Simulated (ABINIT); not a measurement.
# VAs (Pm-3m) in ABINIT: reference runs

Aim: a first look at VAs with PBE, on the cell as given and on a disturbed one.

All numbers are computed with ABINIT 10.8.3 (patched build); they aren't measurements. Logs are shortened: lines on timing, memory, paths and dates and some standing lists are left out, and cuts for length are marked. The log counts tension as positive stress, the text compression.

## (1) Starting point

It takes space group Pm-3m (No. 221, cubic). The conventional cell has a = 3.068 Å, b = 3.068 Å, c = 3.068 Å, α = 90.00°, β = 90.00°, γ = 90.00°. V (site symmetry m-3m) is surrounded by 8 As at 2.66 Å. Around As (site symmetry m-3m) lie 8 V at 2.66 Å.

The cell was built by a generator and needn't be a form met in nature.

## (2) Single point, PBE, collinear spin, ferromagnetic start

Contents of run.abi:

```
pp_dirpath "./"
pseudos "V.GGA_PBE-JTH.xml, As.GGA_PBE-JTH.xml"

acell 3*1.0
rprim
     5.7978876202     0.0000000000     0.0000000000
     0.0000000000     5.7978876202     0.0000000000
     0.0000000000     0.0000000000     5.7978876202
ntypat 2
znucl 23 33
natom 2
typat 1 2
xred
     0.0000000000     0.0000000000     0.0000000000
     0.5000000000     0.5000000000     0.5000000000

ecut 15.0
pawecutdg 30.0
pawxcdev 0

kptopt 1
ngkpt 9 9 9
nshiftk 1
shiftk 0.0 0.0 0.0

ixc 11

nband 19
occopt 3
tsmear 0.00183747

nsppol 2
spinat
     0.0000000000     0.0000000000     2.0000000000
     0.0000000000     0.0000000000     0.0000000000

nstep 100
tolvrs 1.0e-9

iomode 3
prtwf 0
prtden 0
prteig 0
prtebands 0
enunit 1
```

Potentials or basis: JTH PAW PBE v2.0.

The run is started by

```
$ abinit run.abi > log 2>&1
```

run.abo:

```text
.Version 10.8.3 of ABINIT
 Symmetries : space group Pm -3 m (#221); Bravais cP (primitive cubic)
================================================================================
 Values of the parameters that define the memory need of the present run
     intxc =       0    ionmov =       0      iscf =      17    lmnmax =      18
     lnmax =       6     mgfft =      24  mpssoang =       3    mqgrid =    3001
     natom =       2  nloc_mem =       2    nspden =       2   nspinor =       1
    nsppol =       2      nsym =      48    n1xccc =       1    ntypat =       2
    occopt =       3   xclevel =       2
       mpw =         548          nfft =       13824          nkpt =          35
 PAW method is used; the additional fine FFT grid is defined by:
   mgfftf=        30    nfftf =     27000
================================================================================
================================================================================

--------------------------------------------------------------------------------
------------- Echo of variables that govern the present computation ------------
--------------------------------------------------------------------------------
 -outvars: echo values of preprocessed input variables --------
            acell      1.0000000000E+00  1.0000000000E+00  1.0000000000E+00 Bohr
              amu      5.09415000E+01  7.49215900E+01
             ecut      1.50000000E+01 Hartree
           enunit           1
              ixc          11
         kptrlatt        9    0    0      0    9    0      0    0    9
          kptrlen      5.21809886E+01
            natom           2
            nband          19
            ngfft          24      24      24
          ngfftdg          30      30      30
             nkpt          35
           nspden           2
           nsppol           2
            nstep         100
             nsym          48
           ntypat           2
           occopt           3
        pawecutdg      3.00000000E+01 Hartree
         pawxcdev           0
           prtden           0
        prtebands           0
           prteig           0
            prtwf           0
            rprim      5.7978876202E+00  0.0000000000E+00  0.0000000000E+00
                       0.0000000000E+00  5.7978876202E+00  0.0000000000E+00
                       0.0000000000E+00  0.0000000000E+00  5.7978876202E+00
          spgroup         221
           spinat      0.0000000000E+00  0.0000000000E+00  2.0000000000E+00
                       0.0000000000E+00  0.0000000000E+00  0.0000000000E+00
           tolvrs      1.00000000E-09
           tsmear      1.83747000E-03 Hartree
            typat      1  2
           useylm           1
           xangst      0.0000000000E+00  0.0000000000E+00  0.0000000000E+00
                       1.5340549990E+00  1.5340549990E+00  1.5340549990E+00
            xcart      0.0000000000E+00  0.0000000000E+00  0.0000000000E+00
                       2.8989438101E+00  2.8989438101E+00  2.8989438101E+00
             xred      0.0000000000E+00  0.0000000000E+00  0.0000000000E+00
                       5.0000000000E-01  5.0000000000E-01  5.0000000000E-01
[... 158 lines left out ...]
 frms,max,avg= 0.0000000E+00 0.0000000E+00   0.000E+00  0.000E+00  0.000E+00 h/b

 cartesian forces (eV/Angstrom) at end:
    1     -0.00000000000000    -0.00000000000000    -0.00000000000000
    2     -0.00000000000000    -0.00000000000000    -0.00000000000000
 frms,max,avg= 0.0000000E+00 0.0000000E+00   0.000E+00  0.000E+00  0.000E+00 e/A
 length scales=  1.000000000000  1.000000000000  1.000000000000 bohr
              =  0.529177210544  0.529177210544  0.529177210544 angstroms
 Fermi (or HOMO) energy (eV) =  10.59323   Average Vxc (eV)= -11.82920
 Eigenvalues (   eV  ) for nkpt=  35  k points, SPIN UP:
 kpt#   1, nband= 19, wtk=  0.00137, kpt=  0.0000  0.0000  0.0000 (reduced coord)
 -53.77986  -27.57959  -27.57959  -27.57959  -25.17373  -25.17373  -25.15085  -25.15085
 -25.15085   -3.76199    8.53789    8.53789   11.30767   11.30767   11.30767   11.49472
  11.49472   11.49472   16.98755
 prteigrs : prtvol=0 or 1, do not print more k-points.

 Eigenvalues (   eV  ) for nkpt=  35  k points, SPIN DOWN:
 kpt#   1, nband= 19, wtk=  0.00137, kpt=  0.0000  0.0000  0.0000 (reduced coord)
 -53.77976  -27.57948  -27.57948  -27.57948  -25.17373  -25.17373  -25.15085  -25.15085
 -25.15085   -3.76200    8.53798    8.53798   11.30767   11.30767   11.30767   11.49484
  11.49484   11.49484   16.98760
 prteigrs : prtvol=0 or 1, do not print more k-points.

--- !EnergyTerms
iteration_state     : {dtset: 1, }
comment             : Components of total free energy in Hartree
kinetic             :  1.38617252442034E+01
hartree             :  4.05116871925831E+01
xc                  : -6.00224358771808E+00
Ewald energy        : -1.23376851100206E+02
psp_core            :  6.56183604328237E+00
local_psp           : -1.18405416128416E+02
PAW spherical_terms :  8.92586611091492E-01
internal            : -1.85956675725179E+02
'-kT*entropy'       : -7.44674601099551E-04
total_energy        : -1.85957420399780E+02
total_energy_eV     : -5.06015919180469E+03
...

--- !EnergyTermsDC
iteration_state     : {dtset: 1, }
comment             : '"Double-counting" decomposition of free energy'
band_energy         : -1.70866435363780E+01
Ewald energy        : -1.23376851100206E+02
psp_core            :  6.56183604328237E+00
xc_dc               : -3.88929793780179E+01
PAW spherical_terms : -1.31620449205940E+01
internal            : -1.85956682891913E+02
'-kT*entropy'       : -7.44674601099551E-04
total_energy_dc     : -1.85957427566514E+02
total_energy_dc_eV  : -5.06015938682145E+03
...

--- !EnergyTermsWithPAWCore
iteration_state     : {dtset: 1, }
comment             : 'Components of total free energy, including PAW core contributions'
Total energy        : -3.21030527119737E+03
Total energy DC     : -3.21030527836410E+03
Total energy (eV)   : -8.73568567020604E+04
Total energy DC (eV): -8.73568568970772E+04
...

 Cartesian components of stress tensor (hartree/bohr^3)
  sigma(1 1)= -1.16852564E-05  sigma(3 2)=  0.00000000E+00
  sigma(2 2)= -1.16852564E-05  sigma(3 1)=  0.00000000E+00
  sigma(3 3)= -1.16852564E-05  sigma(2 1)=  0.00000000E+00

-Cartesian components of stress tensor (GPa)         [Pressure=  3.4379E-01 GPa]
- sigma(1 1)= -3.43792111E-01  sigma(3 2)=  0.00000000E+00
- sigma(2 2)= -3.43792111E-01  sigma(3 1)=  0.00000000E+00
- sigma(3 3)= -3.43792111E-01  sigma(2 1)=  0.00000000E+00

== END DATASET(S) ==============================================================
================================================================================

 -outvars: echo values of variables after computation  --------
            acell      1.0000000000E+00  1.0000000000E+00  1.0000000000E+00 Bohr
           etotal     -1.8595742757E+02
            fcart     -0.0000000000E+00 -0.0000000000E+00 -0.0000000000E+00
                      -0.0000000000E+00 -0.0000000000E+00 -0.0000000000E+00
            rprim      5.7978876202E+00  0.0000000000E+00  0.0000000000E+00
                       0.0000000000E+00  5.7978876202E+00  0.0000000000E+00
                       0.0000000000E+00  0.0000000000E+00  5.7978876202E+00
           strten     -1.1685256359E-05 -1.1685256359E-05 -1.1685256359E-05
                       0.0000000000E+00  0.0000000000E+00  0.0000000000E+00
           xangst      0.0000000000E+00  0.0000000000E+00  0.0000000000E+00
                       1.5340549990E+00  1.5340549990E+00  1.5340549990E+00
             xred      0.0000000000E+00  0.0000000000E+00  0.0000000000E+00
                       5.0000000000E-01  5.0000000000E-01  5.0000000000E-01
 Calculation completed.
```

Wall time 35 s (1 thread of Arm Neoverse V2, shared host); peak memory 0.12 GiB.

Results:

| Quantity | Value |
| --- | --- |
| Free energy | -5060.1594 eV |
| Pressure | 0.3 GPa |
| Band gap on the k mesh | none (metal or under the smearing width) |
| Net moment | 0.00 μB per cell |
| Valence electrons inside the program's atomic spheres | V 11.16; As 12.74 |

## (3) Single point, PBE, collinear spin, ferromagnetic start (atoms moved at random, drawn with an rms of 0.05 Å)

Edit run.abi of step 2 so:

```diff
@@ -13,6 +13,9 @@
 xred
-     0.0000000000     0.0000000000     0.0000000000
-     0.5000000000     0.5000000000     0.5000000000
+     0.0094060000    -0.0027410000    -0.0019480000
+     0.5056950000     0.4980120000     0.5088280000
+chkprim 0
+chksymtnons 0
+tolsym 1.0e-6
 
-ecut 15.0
+ecut 408.170794 eV
 pawecutdg 30.0
@@ -29,3 +32,3 @@
 occopt 3
-tsmear 0.00183747
+tsmear 0.05 eV
 
@@ -44,2 +47 @@
 prtebands 0
-enunit 1
```

Potentials or basis: JTH PAW PBE v2.0.

The run is started by

```
$ abinit run.abi > log 2>&1
```

Wall time 4.9 min (1 thread of Arm Neoverse V2, shared host); peak memory 0.28 GiB.

It converged, with:

| Item | Value |
| --- | --- |
| Free energy | -5060.1573 eV |
| Pressure | 0.4 GPa |
| Largest force | 0.123 eV/Å |
| Band gap on the k mesh | none (metal or under the smearing width) |
| Net moment | 0.00 μB per cell |
| Valence electrons inside the program's atomic spheres | V 11.17; As 12.72 |

Forces in eV/Å, atoms in the order of the input:
```
V   -0.043  0.009  0.115
As   0.043 -0.009 -0.115
```

Stress tensor (GPa, compression positive):
```
 0.42  0.00 -0.08
 0.00  0.42  0.02
-0.08  0.02  0.36
```

Levels at points of the mesh, in eV from the Fermi level:
Spin up:
| k point | band 12 | band 13 | band 14 | band 15 | band 16 | band 17 |
| --- | --- | --- | --- | --- | --- | --- |
| (0.00, 0.00, 0.00) | -2.06 | 0.68 | 0.69 | 0.73 | 0.90 | 0.93 |
Spin down:
| k point | band 12 | band 13 | band 14 | band 15 | band 16 | band 17 |
| --- | --- | --- | --- | --- | --- | --- |
| (0.00, 0.00, 0.00) | -2.06 | 0.68 | 0.69 | 0.73 | 0.90 | 0.93 |

## (4) Equation of state, PBE, collinear spin, ferromagnetic start

Contents of run.abi:

```
# Datasets: one volume each
ndtset 7
getwfk -1
scalecart1 3*0.9795861087
scalecart2 3*0.9864848297
scalecart3 3*0.9932883884
scalecart4 3*1.0000000000
scalecart5 3*1.0066227096
scalecart6 3*1.0131594038
scalecart7 3*1.0196128224

# Pseudopotentials
pp_dirpath "./"
pseudos "V.GGA_PBE-JTH.xml, As.GGA_PBE-JTH.xml"

# Structure
acell 5.7978876202 5.7978876202 5.7978876202
rprim
     1.0000000000     0.0000000000     0.0000000000
     0.0000000000     1.0000000000     0.0000000000
     0.0000000000     0.0000000000     1.0000000000
ntypat 2
znucl 23 33
natom 2
typat 1 2
xred
     0.0000000000     0.0000000000     0.0000000000
     0.5000000000     0.5000000000     0.5000000000

# Plane-wave basis
ecut 15.0
pawecutdg 30.0
pawxcdev 0

# k points
kptopt 1
ngkpt 9 9 9
nshiftk 1
shiftk 0.0 0.0 0.0

# Exchange and correlation
ixc 11

# Bands and occupations
nband 19
occopt 3
tsmear 0.00183747

# Spin
nsppol 2
spinat
     0.0000000000     0.0000000000     2.0000000000
     0.0000000000     0.0000000000     0.0000000000

# SCF cycle
nstep 100
tolvrs 1.0e-9

# Output
iomode 3
prtwf 1
prtden 0
prteig 0
prtebands 0
```

Potentials or basis: JTH PAW PBE v2.0.

The run is started by

```
$ abinit run.abi > log 2>&1
```

run.abo:

```text
.Version 10.8.3 of ABINIT
 DATASET    1 : space group Pm -3 m (#221); Bravais cP (primitive cubic)
================================================================================
 Values of the parameters that define the memory need for DATASET  1.
     intxc =       0    ionmov =       0      iscf =      17    lmnmax =      18
     lnmax =       6     mgfft =      20  mpssoang =       3    mqgrid =    3001
     natom =       2  nloc_mem =       2    nspden =       2   nspinor =       1
    nsppol =       2      nsym =      48    n1xccc =       1    ntypat =       2
    occopt =       3   xclevel =       2
       mpw =         519          nfft =        8000          nkpt =          35
 PAW method is used; the additional fine FFT grid is defined by:
   mgfftf=        30    nfftf =     27000
================================================================================
================================================================================
[... 71 lines left out ...]
 DATASET    7 : space group Pm -3 m (#221); Bravais cP (primitive cubic)
================================================================================
 Values of the parameters that define the memory need for DATASET  7.
     intxc =       0    ionmov =       0      iscf =      17    lmnmax =      18
     lnmax =       6     mgfft =      24  mpssoang =       3    mqgrid =    3001
     natom =       2  nloc_mem =       2    nspden =       2   nspinor =       1
    nsppol =       2      nsym =      48    n1xccc =       1    ntypat =       2
    occopt =       3   xclevel =       2
       mpw =         586          nfft =       13824          nkpt =          35
 PAW method is used; the additional fine FFT grid is defined by:
   mgfftf=        30    nfftf =     27000
[... 1613 lines left out ...]
           etotal3    -1.8595716382E+02
           etotal4    -1.8595742757E+02
           etotal5    -1.8595728630E+02
           etotal6    -1.8595678140E+02
           etotal7    -1.8595595221E+02
            fcart1    -0.0000000000E+00 -0.0000000000E+00 -0.0000000000E+00
                      -0.0000000000E+00 -0.0000000000E+00 -0.0000000000E+00
            fcart2    -0.0000000000E+00 -0.0000000000E+00 -0.0000000000E+00
                      -0.0000000000E+00 -0.0000000000E+00 -0.0000000000E+00
            fcart3    -0.0000000000E+00 -0.0000000000E+00 -0.0000000000E+00
                      -0.0000000000E+00 -0.0000000000E+00 -0.0000000000E+00
            fcart4    -0.0000000000E+00 -0.0000000000E+00 -0.0000000000E+00
                      -0.0000000000E+00 -0.0000000000E+00 -0.0000000000E+00
            fcart5    -0.0000000000E+00 -0.0000000000E+00 -0.0000000000E+00
                      -0.0000000000E+00 -0.0000000000E+00 -0.0000000000E+00
[... 38 lines left out ...]
                       0.0000000000E+00  0.0000000000E+00  0.0000000000E+00
           xangst1     0.0000000000E+00  0.0000000000E+00  0.0000000000E+00
                       1.5027389670E+00  1.5027389670E+00  1.5027389670E+00
           xangst2     0.0000000000E+00  0.0000000000E+00  0.0000000000E+00
                       1.5133219844E+00  1.5133219844E+00  1.5133219844E+00
           xangst3     0.0000000000E+00  0.0000000000E+00  0.0000000000E+00
                       1.5237590176E+00  1.5237590176E+00  1.5237590176E+00
           xangst4     0.0000000000E+00  0.0000000000E+00  0.0000000000E+00
                       1.5340549990E+00  1.5340549990E+00  1.5340549990E+00
           xangst5     0.0000000000E+00  0.0000000000E+00  0.0000000000E+00
                       1.5442145997E+00  1.5442145997E+00  1.5442145997E+00
           xangst6     0.0000000000E+00  0.0000000000E+00  0.0000000000E+00
                       1.5542422481E+00  1.5542422481E+00  1.5542422481E+00
           xangst7     0.0000000000E+00  0.0000000000E+00  0.0000000000E+00
                       1.5641421472E+00  1.5641421472E+00  1.5641421472E+00
             xred      0.0000000000E+00  0.0000000000E+00  0.0000000000E+00
                       5.0000000000E-01  5.0000000000E-01  5.0000000000E-01
 Calculation completed.
```

It took 2.4 min on 1 thread of Arm Neoverse V2, shared host; peak memory 0.16 GiB.

Results:

| Quantity | Value |
| --- | --- |
| Equilibrium volume | 14.48 Å³/atom |
| Bulk modulus | 151 GPa |
| Pressure derivative of the bulk modulus | 4.4 |

Energy against volume, from the lowest point:
```csv
volume (Å³/atom),energy (meV/atom)
13.574,29.83
13.863,13.28
14.152,3.59
14.441,0.00
14.729,1.92
15.018,8.79
15.307,20.07
```

Caveat: pressures at fixed basis lie under the slope of the energies.

## (5) Summary

```tsv
task	cell	gap on the mesh (eV)	pressure (GPa)	moment (μB)
single point	as given	none	0.3	0.00
single point	atoms moved at random, drawn with an rms of 0.05 Å	none	0.4	0.00
equation of state	as given	-	-	-
```

Alike in all rows: level PBE; potentials or basis JTH PAW PBE v2.0; spin collinear, ferromagnetic start; k mesh 9 × 9 × 9; cutoff (eV) 408; smearing fermi-dirac 0.05 eV.

Caveats: pressures at fixed basis lie under the slope of the energies (some runs).

Total energies depend on the potentials used, so only differences within one code and one set of settings carry meaning.
